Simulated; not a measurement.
# AlP: pressure up to the limit of the methods

An exercise on one series of results from a longer session: the logs are not shown, and one member is left open.

Program: an electronic-structure code. Level of theory: DFT r²SCAN, with the methods named in each step. These are calculated values, not measurements.

## The system as given

Symmetry: F-43m, No. 216, cubic system. The conventional cell has a = 5.479 Å, b = 5.479 Å, c = 5.479 Å, α = 90.00°, β = 90.00°, γ = 90.00°. Al (site symmetry -43m) has 4 P at 2.37 Å as nearest neighbours. Around P (site symmetry -43m) lie 4 Al at 2.37 Å.

Structure file:

```
Al P
1.0
     0.00000    2.73930    2.73930
     2.73930    0.00000    2.73930
     2.73930    2.73930    0.00000
Al P
1 1
Direct
  0.00000 0.00000 0.00000
  0.25000 0.25000 0.25000
```

Whether this phase is the stable one at these pressures isn't tested.

Atoms are numbered in the order of the input: Al1, P2.

Set-up of the first run:

input.yaml

```yaml
crystal:
  lattice:
    - [0.0, 2.7392982284, 2.7392982284]
    - [2.7392982284, 0.0, 2.7392982284]
    - [2.7392982284, 2.7392982284, 0.0]
  atoms:
    - { symbol: Al, position: [0.0, 0.0, 0.0] }
    - { symbol: P, position: [0.25, 0.25, 0.25] }
kpoints:
  mp_grid: { grid: [12, 12, 12] }
  band_path:
    path:
      - [0.0, 0.0, 0.0]
      - [-0.5, -0.5, 0.0]
      - [-0.375, -0.375, 0.25]
      - [-0.375, 0.0, 0.375]
      - [0.0, 0.0, 0.0]
      - [0.0, 0.0, 0.5]
      - [-0.5, -0.25, 0.25]
      - [-0.5, -0.5, 0.0]
    npoints: 14
scf:
  occupations: { method: fermi_dirac, width: 0.08 }
hamiltonian:
  xc: r2scan
  pseudopotentials: { kind: all_electron, lapw: { basis_error: 0.001 } }
output:
  forces: true
  stress: true
  eigenvalues: true
  populations: true
  dos: { projected: true, de: 0.2, e_range: [-14, 8] }
```

Command:

```sh
$ dft run input.yaml --threads 1 --pin off --max-ram 2048MiB --backend cpu --events-out ev --progress --plain --runs-dir out
```

Steps of the session up to this table: The reference volume, LAPW; Volume scaled by 1, crystal datasets; Volume scaled by 0.94, LAPW; Volume scaled by 0.88, LAPW; Volume scaled by 0.8, LAPW; Volume scaled by 0.72, LAPW; Volume scaled by 0.72, crystal datasets; Volume scaled by 0.64, LAPW; Volume scaled by 0.55, LAPW; Volume scaled by 0.55, crystal datasets.

One of the session's tables, all rows but one given; the rest of the session is left out.

| method | volume over the first | volume (Å³/atom) | pressure (GPa) | gap on the k mesh (eV) |
| --- | --- | --- | --- | --- |
| LAPW | 1 | 20.555 | -0.02 | 1.93 |
| LAPW | 0.94 | 19.322 | 6.30 | 1.81 |
| LAPW | 0.88 | 18.088 | 14.86 | 1.66 |
| LAPW | 0.8 | 16.444 | 31.28 | 1.42 |
| LAPW | 0.72 | 14.800 | 56.38 | 1.10 |
| LAPW | 0.64 | 13.155 | 95.61 | 0.68 |
| LAPW | 0.55 | ? | ? | ? |
| PAW | 1 | 20.555 | 0.00 | 1.93 |
| PAW | 0.94 | 19.322 | 6.35 | 1.81 |
| PAW | 0.88 | 18.088 | 14.96 | 1.66 |
| PAW | 0.8 | 16.444 | 31.47 | 1.42 |
| PAW | 0.72 | 14.800 | 56.71 | 1.10 |
| PAW | 0.64 | 13.155 | 96.13 | 0.68 |
| PAW | 0.55 | 11.305 | 169.84 | 0.04 |
| PAW (cutoff 600 eV) | 0.55 | 11.305 | 169.81 | – |
| crystal datasets | 1 | 20.555 | -0.03 | 1.93 |
| crystal datasets | 0.72 | 14.800 | 56.38 | 1.10 |
| crystal datasets | 0.55 | 11.305 | 169.11 | – |

Q: Estimate the row for LAPW, 0.55 from the others.

As computed: volume (Å³/atom): 11.305; pressure (GPa): 169.12; gap on the k mesh (eV): 0.04.

Caveats from the session: Warnings in the runs' records: crystal datasets made.

Timing: 19 timed runs behind this (inputs of 2 atoms) took 5.5 to 39 s of wall time each (median 16 s), on one thread of Arm Neoverse V1. The hosts were shared, so the times are rough. The program was a development build.
